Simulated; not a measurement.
Theory: DFT PBE, scalar-relativistic, plane waves, PAW. All cells share a 420 eV cutoff and Γ-centred k meshes spaced at most about 0.3 Å⁻¹ (about 0.25 or finer for metals, 2π included). No spin polarisation in the final relaxations.

Energies over the elements count from the elements' standard structures at the same level, with no fitted energy shifts.

A relaxed structure of AlNi has 12.58 Å³/atom, −0.47 eV/atom against the elements, no gap on its mesh:

Space group P-6m2 (No. 187). a = 2.759 Å, b = 2.759 Å, c = 3.818 Å, α = 90.00°, β = 90.00°, γ = 120.00°
```csv
atom,site,symmetry,x,y,z
Al,1a,-6m2,0.0000,0.0000,0.0000
Ni,1f,-6m2,0.6667,0.3333,0.5000
```

Q: Predict cell, energy and gap of AlCu with the same space group and Wyckoff sites.

A: AlCu has a = 2.792 Å, c = 4.071 Å: 13.74 Å³/atom, −0.13 eV/atom against the elements, no gap on its mesh. The volume per atom changes by +9.2 % and the formation energy by +0.34 eV/atom (from unrounded values). Covalent radii: Ni 1.24 Å, Cu 1.32 Å; electronegativities 1.91 and 1.90. The cell follows the size of the atom. Al is surrounded by 6 Cu at 2.60 Å and 6 Al at 2.79 Å; around Cu lie 6 Al at 2.60 Å and 6 Cu at 2.79 Å.

```
CELL_PARAMETERS angstrom
2.79154 0.00000 0.00000
-1.39577 2.41754 0.00000
0.00000 0.00000 4.07100
ATOMIC_POSITIONS crystal
Al 0.33333 0.66667 0.00000
Cu 0.66667 0.33333 0.50000
```

The two cells were relaxed from separate starts that ended on the same group and sites; neither need be the stable form of its compound. Trial moments died out on the coarse mesh in AlNi P-6m2; another magnetic start might hold. Cells relaxed within their symmetry can be saddle points.

Wall times with 2 atoms in the input, where recorded: PBE single point, 3.4 s; PBE cell relaxation (2 runs), 84 to 87 s each. They ran on one thread of Intel Xeon at 2.7 GHz. Launch command: `dft run input.yaml --threads 1 --pin off --max-ram 2560MiB --backend cpu --events-out ev --progress --plain --runs-dir out`. This isn't a like-for-like benchmark. The hosts were shared, and the program was a development build.
